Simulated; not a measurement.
CsCl built on the CsCl prototype, relaxed with r2SCAN. The symmetry is Pm-3m (No. 221, cubic); a = 4.141 Å in the conventional setting, 35.50 Å³ an atom. Around Cs lie 8 Cl at 3.59 Å; around Cl lie 8 Cs at 3.59 Å.

The axes x, y and z are those of this cell:
```
Cs Cl
1.0
     4.14068    0.00000    0.00000
     0.00000    4.14068    0.00000
     0.00000    0.00000    4.14068
Cs Cl
1 1
Cartesian
  0.0000 0.0000 0.0000
  2.0703 2.0703 2.0703
```

Unstrained: PBE gives a direct gap of 5.214 eV at Γ. r2SCAN gives a direct gap of 5.913 eV at Γ. With HSE06 the gap is 6.527 eV and direct, at Γ. Meshes: PBE 6×6×6, r2SCAN 6×6×6, HSE06 4×4×4. Strains are changes of length per length. After each strain the atoms were relaxed again with r2SCAN in this cell and within any symmetry left, so distortions that break it or need a larger cell weren't tested; points keep the names that they have in the unstrained zone. The values are computed, spin-unpolarised, and not measurements.

(1) Estimate what epitaxial -1.66 % in the plane normal to [111], free normal strain +1.53 % does to the gap.

(2) Estimate what biaxial -0.62 % in x and y, z held does to the gap.

Answers

(1) PBE: the gap goes from 5.214 to 5.289 eV (+0.076 eV); with r2SCAN the top three valence levels at Γ, degenerate before, become 2+1 from the top over 23 meV. r2SCAN: the gap goes from 5.913 to 5.893 eV (-0.020 eV). HSE06: the gap goes from 6.527 to 6.607 eV (+0.081 eV). The r2SCAN energy rises by 2.0 meV an atom.

(2) PBE: the gap goes from 5.214 to 5.263 eV (+0.049 eV); with r2SCAN the top three valence levels at Γ, degenerate before, become 2+1 from the top over 19 meV. r2SCAN: the gap goes from 5.913 to 5.887 eV (-0.026 eV). HSE06: the gap goes from 6.527 to 6.579 eV (+0.052 eV). The r2SCAN energy rises by 0.4 meV an atom.

The runs are scalar-relativistic, without spin-orbit coupling.

The meshes of the hybrids are coarse, so their gaps aren't converged to the digits shown.

The splittings at Γ are without spin-orbit coupling, which regroups them where it is of like size.

Wall-clock times with 2 atoms in the input: PBE band structure, 1.2 s on 2 threads; PBE relaxation, 2.1 s on 2 threads; PBE single point (2 runs), 5 to 5.2 s each on 4 threads; r2SCAN relaxation, 6.2 s on 2 threads; r2SCAN single point (3 runs), 2 to 11 s each on 2 to 4 threads; HSE06 single point (3 runs), 20 s to 2 min each on 2 to 4 threads. They ran on Arm Neoverse V2 (where recorded). Launch command of the longest: `dft run input.yaml --threads 4 --pin off --max-ram 3686MiB --backend cpu --events-out ev --progress --plain --runs-dir out`. Each time covers all that its run computed. Some hosts were shared, and the program was a development build.
